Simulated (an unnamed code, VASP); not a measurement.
## MgGe in VASP and in the unnamed code

```
CELL_PARAMETERS angstrom
0.00000 2.80404 2.80404
2.80404 0.00000 2.80404
2.80404 2.80404 0.00000
ATOMIC_POSITIONS crystal
Mg 0.00000 0.00000 0.00000
Ge 0.50000 0.50000 0.50000
```

Alike in both runs: functional PBE; k mesh 6 × 6 × 6; occupations gaussian, width 0.1 eV; no spin polarisation.

The unnamed code relaxed the structure, and its values are those at the end. VASP's run is a single point on that final structure, the one shown.

```csv
,VASP,unnamed code
version,VASP 6.6.1,unnamed code
potentials or method,"VASP PAW PBE potentials, release 64 (Mg, Ge_d)","scalar-relativistic, plane waves, PAW"
plane-wave cutoff (eV),520,420
valence electrons in the cell,16,24
```

```tsv
	VASP	unnamed code	unnamed code less VASP
gap on the k mesh at the Fermi level (eV)	none	none	-
pressure (GPa)	-0.4	-0.1	+0.25
```

A gap of «none» marks a metal or a gap that the smearing closes. The two sets of potentials don't hold the same shells in valence.

Time and hardware:

|  | VASP | unnamed code |
| --- | --- | --- |
| wall time | not given | 2.2 s |
| run on | 1 core | 1 thread |
| processor | Intel Xeon 6975P-C (Granite Rapids) | Intel Xeon 6975P-C (Granite Rapids) |
| launch command | `mpirun -np 1 vasp_std > vasp.out` | `dft run input.yaml --threads 1 --pin off --max-ram 2048MiB --backend cpu --events-out ev --progress --plain --runs-dir out` |

Each run was timed once on a shared host, so it is rough. The unnamed code's time covers its whole relaxation, of 3 steps. The unnamed code was a development build. These times show the scale of the cost.
